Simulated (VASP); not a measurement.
## From VASP inputs to the unnamed code: SiS₂ (3R (MoS2) bulk)

INCAR

```
ISIF = 2
LELF = .TRUE.
LASPH = .TRUE.
EDIFF = 1E-7
PREC = Accurate
LWAVE = .FALSE.
NSW = 0
ISMEAR = -1
LCHARG = .TRUE.
LREAL = .FALSE.
NELM = 120
SIGMA = 0.02
GGA = PE
IBRION = -1
NBANDS = 15
ENCUT = 520
```

KPOINTS

```
KPOINTS created by Atomic Simulation Environment
0
Gamma
10 10 10
0 0 0
```

KPOINTS_OPT

```
special points
10
Reciprocal
0.0000000000 0.0000000000 0.0000000000 1
-0.5000000000 -0.5000000000 -0.5000000000 1
-0.5000000000 -0.1826791076 -0.8173208924 1
-0.1826791076 0.1826791076 -0.5000000000 1
0.0000000000 0.0000000000 -0.5000000000 1
0.0000000000 0.3413395538 -0.3413395538 1
-0.3413395538 0.0000000000 -0.6586604462 1
-0.5000000000 0.0000000000 -0.5000000000 1
0.2000000000 0.2000000000 -0.3000000000 1
0.2031250000 0.2031250000 -0.3125000000 1
```

POSCAR

```
Si S
 1.0000000000000000
     1.6132639468626029    0.9314183739950425    6.0099436636081345
    -1.6132639468626029    0.9314183739950425    6.0099436636081345
     0.0000000000000000   -1.8628367479900854    6.0099436636081345
 Si  S
   1   2
Cartesian
  0.0000000000000000  0.0000000000000000 -0.0000018435430505
 -0.0000000000000000 -0.0000000000000001  7.4578455733736675
 -0.0000000000000000 -0.0000000000000001  4.5620435961836634
```

VASP ran with the recommended PBE PAW datasets (16 valence electrons in the cell).

**Question.** Translate these files to an unnamed-code input.

**Answer.** 

```yaml
crystal:
  lattice:
    - [1.6132639469, 0.931418374, 6.0099436636]
    - [-1.6132639469, 0.931418374, 6.0099436636]
    - [0.0, -1.862836748, 6.0099436636]
  atoms:
    - { symbol: Si, position: [-1.022e-07, -1.022e-07, -1.022e-07] }
    - { symbol: S, position: [0.4136392392, 0.4136392392, 0.4136392392] }
    - { symbol: S, position: [0.2530275297, 0.2530275297, 0.2530275297] }
kpoints:
  mp_grid: { grid: [10, 10, 10] }
  band_path:
    path:
      - [0.0, 0.0, 0.0]
      - [-0.5, -0.5, -0.5]
      - [-0.5, -0.1826791076, -0.8173208924]
      - [-0.1826791076, 0.1826791076, -0.5]
      - [0.0, 0.0, -0.5]
      - [0.0, 0.3413395538, -0.3413395538]
      - [-0.3413395538, 0.0, -0.6586604462]
      - [-0.5, 0.0, -0.5]
      - [0.2, 0.2, -0.3]
      - [0.203125, 0.203125, -0.3125]
    npoints: 1
hamiltonian:
  xc: pbe
scf:
  occupations: { method: fermi_dirac, width: 0.02 }
  n_extra_bands: 4
output:
  forces: true
  stress: true
  eigenvalues: true
  write_density: true
  write_potential: true
  elf: true
  volumetric_format: npy
```

Other inputs would serve too.

```csv
,VASP,unnamed code
gap between bands v and c,0.08 eV,0.09 eV
least direct gap,1.05 eV,1.04 eV
pressure,2.1 GPa,2.3 GPa
largest force,0.15 eV/Å,0.18 eV/Å
```

The two codes use different PAW datasets and cutoffs. VASP's cell holds 16 valence electrons and the unnamed code's 16. The unnamed code's stress includes a Pulay correction; VASP's doesn't.

Timing: the PBE single point behind this (3 atoms in its input) took 4.4 min on one MPI rank of Intel Xeon Platinum 8488C. The command was `mpirun -np 1 vasp_std`. The host was shared, so the time is rough.
